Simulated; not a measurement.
Crystal: CrB.

```
CELL_PARAMETERS angstrom
0.00000 2.07968 2.07968
2.07968 0.00000 2.07968
2.07968 2.07968 0.00000
ATOMIC_POSITIONS crystal
Cr 0.50000 0.50000 0.50000
B 0.00000 0.00000 0.00000
```

The cell was built by a generator and needn't be a form met in nature.

Base run:

| Item | Value |
| --- | --- |
| Program | unnamed code |
| Functional | PBE |
| Potentials or basis | built-in PAW |
| Cutoff | 420 eV (not typed: the program's choice for these potentials) |
| k mesh | 9 × 9 × 9 |
| Occupations | fermi-dirac, width 0.05 eV |
| Spin | collinear spin, ferromagnetic start |
| Starting moments | [4.5, 0.0] μB |
| Fixed moment | 4.5 μB |

Its results: pressure 89.2 GPa; site moments Cr +2.91; B +0.56 μB.

Problem. The run is repeated on the same cell with these changes: fixed moment from 4.5 μB to 3 μB; moments at the start from [4.5, 0.0] to [3.0, 0.0]. What comes out?

Solution. Pressure 43.3 GPa; site moments Cr +2.23; B +0.18 μB.

Caveats: the pressure on the cell as given is tens of GPa; the total moment is fixed, so each spin has its own Fermi level; a cell with one magnetic atom can't hold antiferromagnetic order, which such compounds often take; the thresholds are loose for stress.

Of two timed runs behind this (PBE single point; inputs of 2 atoms), the shorter took 1.1 s of wall time and the longer 1.2 s, on 2 threads of Arm Neoverse V1. Launch command: `dft run input.yaml --threads 2 --pin off --max-ram 5632MiB --backend cpu --events-out ev --progress --plain --runs-dir out`. The hosts were shared with other jobs. The program was a development build.
